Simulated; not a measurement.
Input and command of a calculation (plane waves; scalar-relativistic PAW potentials unless the input names others):

```yaml
crystal:
  lattice:
    - [3.9837483585, 0.0, 0.0]
    - [-1.9918741793, 3.5204360007, 0.0]
    - [0.0, 0.0, 28.0]
  atoms:
    - { symbol: Zn, position: [0.3333333333, 0.6666666667, 0.504605206] }
    - { symbol: Se, position: [0.6666666667, 0.3333333333, 0.495394794] }
  periodic: [true, true, false]
basis:
  ecutwfc: "120 eV"
kpoints:
  mp_grid: { grid: [12, 12, 1] }
hamiltonian:
  xc: pbe
  dispersion: d3bj
scf:
  occupations: { method: gaussian, width: 0.02 }
  max_iter: 50
output:
  forces: true
  eigenvalues: true
  stress: true
relax:
  adjacent_minimum: "off"
  f_tol: 0.01
  max_steps: 40
```

```bash
dft run input.yaml --threads 1 --pin off --max-ram 2560MiB --backend cpu --events-out ev --progress --plain --runs-dir out
```

Abridged log:
```
Warning: output.stress: scf.convergence.dr2_threshold = 1e-7 eV (the SCF's general default) is looser than the 2e-10 eV advised for a printed stress (1e-10 eV for each atom of the cell: 2). ...
Basis set: ecut = 120 eV, 1211 PW (Γ), exchange–correlation on 30×30×216 points (8 copies of the dense FFT grid, shifted against one another)
Bands: 18, of which v1, the nominal top of the filled ones, is band 14 counted from 1 (13 counted from 0)
Symmetry: 2 space group operations
k-points: 43 of 144 (time reversal used)
SCF iter   1: F=—  HF=-8707.404323 eV  |F-HF|=—  |Δ(HF+E_count)|=         —  Δρ=1.56e-1  dr2=5.04e1  ethr=1.77e-3  ⟨swp⟩=7.8  Hψ=4447  notcnv=0
SCF iter   2: F=—  HF=-8666.491031 eV  |F-HF|=—  |Δ(HF+E_count)|=    4.09e1  Δρ=2.34e-2  dr2=1.80e0  ethr=1.77e-3  ⟨swp⟩=6.9  Hψ=3369  notcnv=0  defer=3
SCF iter   3: F=—  HF=-8663.904790 eV  |F-HF|=—  |Δ(HF+E_count)|=    2.59e0  Δρ=1.08e-2  dr2=5.52e-1  ethr=1.77e-3  ⟨swp⟩=3.9  Hψ=2181  notcnv=0
SCF iter   4: F=—  HF=-8663.765928 eV  |F-HF|=—  |Δ(HF+E_count)|=   1.39e-1  Δρ=4.97e-3  dr2=1.99e-1  ethr=1.77e-3  ⟨swp⟩=4.1  Hψ=1766  notcnv=0  defer=1
SCF iter   5: F=—  HF=-8663.713401 eV  |F-HF|=—  |Δ(HF+E_count)|=   5.25e-2  Δρ=1.92e-3  dr2=2.69e-2  ethr=7.12e-4  ⟨swp⟩=3.2  Hψ=1454  notcnv=0  defer=1
SCF iter   6: F=—  HF=-8663.703882 eV  |F-HF|=—  |Δ(HF+E_count)|=   9.52e-3  Δρ=4.26e-4  dr2=1.59e-3  ethr=9.61e-5  ⟨swp⟩=2.8  Hψ=1156  notcnv=0  defer=1
SCF iter   7: F=—  HF=-8663.709116 eV  |F-HF|=—  |Δ(HF+E_count)|=   5.23e-3  Δρ=9.70e-5  dr2=5.80e-5  ethr=5.67e-6  ⟨swp⟩=3.5  Hψ=1298  notcnv=0
SCF iter   8: F=-8663.709158 eV  HF=-8663.709157 eV  |F-HF|=1.05e-6  |Δ(HF+E_count)|=   4.13e-5  Δρ=1.22e-5  dr2=8.12e-7  ethr=8.93e-9  ⟨swp⟩=11.6  Hψ=5516  notcnv=0
   ...
SCF iter   2: F=—  HF=-8664.231151 eV  |F-HF|=—  |Δ(HF+E_count)|=   5.66e-3  Δρ=1.59e-5  dr2=4.17e-6  ethr=4.38e-9  ⟨swp⟩=3.0  Hψ=1876  notcnv=0
SCF iter   3: F=—  HF=-8664.231151 eV  |F-HF|=—  |Δ(HF+E_count)|=   8.12e-7  Δρ=6.17e-6  dr2=3.34e-7  ethr=4.38e-9  ⟨swp⟩=2.0  Hψ=873  notcnv=0
SCF iter   4: F=-8664.231151 eV  HF=-8664.231151 eV  |F-HF|=2.11e-8  |Δ(HF+E_count)|=   2.11e-8  Δρ=3.40e-6  dr2=8.19e-8  ethr=3.57e-10  ⟨swp⟩=3.8  Hψ=3002  notcnv=0
SCF 5 converged in 4 iterations: F = -8664.231151 eV  dr2 = 8.19e-8
relax step   5: F+E_penalty+E_count = -8664.23115051 eV  Δ(F+E_penalty+E_count) = +3.533e-8 eV  max|allowed force component| = 3.553e-2 eV/Å  Δτ_max = 0.0000 Å  (4 SCF iters, accepted)
SCF iter   1: F=—  HF=-8664.225310 eV  |F-HF|=—  |Δ(HF+E_count)|=         —  Δρ=1.02e-4  dr2=1.74e-5  ethr=5.51e-7  ⟨swp⟩=2.0  Hψ=2222  notcnv=0
SCF iter   2: F=—  HF=-8664.231103 eV  |F-HF|=—  |Δ(HF+E_count)|=   5.79e-3  Δρ=5.07e-5  dr2=9.45e-6  ethr=6.21e-8  ⟨swp⟩=2.0  Hψ=1855  notcnv=0
SCF iter   3: F=—  HF=-8664.231143 eV  |F-HF|=—  |Δ(HF+E_count)|=   4.08e-5  Δρ=2.98e-5  dr2=5.72e-6  ethr=3.37e-8  ⟨swp⟩=3.0  Hψ=1154  notcnv=0
SCF iter   4: F=—  HF=-8664.231157 eV  |F-HF|=—  |Δ(HF+E_count)|=   1.39e-5  Δρ=8.61e-6  dr2=1.11e-7  ethr=2.04e-8  ⟨swp⟩=2.0  Hψ=883  notcnv=0
SCF iter   5: F=-8664.231159 eV  HF=-8664.231159 eV  |F-HF|=1.68e-8  |Δ(HF+E_count)|=   2.11e-6  Δρ=1.07e-6  dr2=6.06e-9  ethr=3.57e-10  ⟨swp⟩=6.0  Hψ=3264  notcnv=0
SCF 6 converged in 5 iterations: F = -8664.231159 eV  dr2 = 6.06e-9
relax step   6: F+E_penalty+E_count = -8664.23115944 eV  Δ(F+E_penalty+E_count) = -8.935e-6 eV  max|allowed force component| = 7.690e-3 eV/Å  Δτ_max = 0.0003 Å  (5 SCF iters, accepted)
SCF converged after 5 iterations
Free energy (F): -8664.231159 eV
Harris-Foulkes:  -8664.231159 eV  (|F-HF|=1.68e-8)
Internal energy: -8664.231159 eV  (E = F + TS)
E sigma→0 (E₀):  -8664.231159 eV
Fermi energy:    -8.417876 eV
  E_disp       = -0.276420  (pairwise vdW)
--- Forces (eV/Å), atoms counted from 1 ---
  atom   1  Zn     0.00000000    -0.00776982     0.00055387
  atom   2  Se     0.00000000     0.00761071    -0.00117658
--- 2D stress c σ (N/m, compression-positive) ---
        8.609473       0.000000       0.000000
        0.000000       8.122735       0.000000
        0.000000       0.000000       0.000000
  P = ½ c Tr σ = 8.3661 N/m
--- Relaxed structure (6 steps of the walk, 6 accepted, 0 SCFs on fresh bases) ---
  F+E_penalty+E_count = -8664.23115944 eV   max|allowed force component| = 7.690e-3 eV/Å
  cell:  # Å, volume = 392.6869 Å³
    - [3.9837483585, 0.0, 0.0]
    - [-1.99187417, 3.52043600, 0.0]
    - [0.0, 0.0, 28.0]
  atoms:
    - { symbol: Zn, position: [0.33465463, 0.66930927, 0.51151827] }
    - { symbol: Se, position: [0.66534536, 0.33069072, 0.48848172] }
```

**Question.** What is wrong with this input?

**Answer.** The fault is a cutoff far too low (basis.ecutwfc: 420 → "120 eV", the first being the value of the sound run). Setting it back cures it. The log, from which this was withheld above, says: «Warning: basis.ecutwfc = 120 eV is below the records' recommended 420 eV, and the density's cutoff is lower with it unless basis.ecutrho_ratio is high enough to keep the records' density cutoff: compare with a run at a higher cutoff» The run converged all the same, with an energy at zero smearing 62.5 eV/atom above the reference's, largest force 0.008 eV/Å, gap on the mesh 1.35 eV, so convergence alone doesn't show that an input is right. A reference run from the same start on usual settings converged, and the end of its own relaxation has largest force 0.002 eV/Å, gap on the mesh 1.91 eV.

The run took 31 s on 1 thread of Arm Neoverse V2, on a shared host, peak memory 0.36 GiB.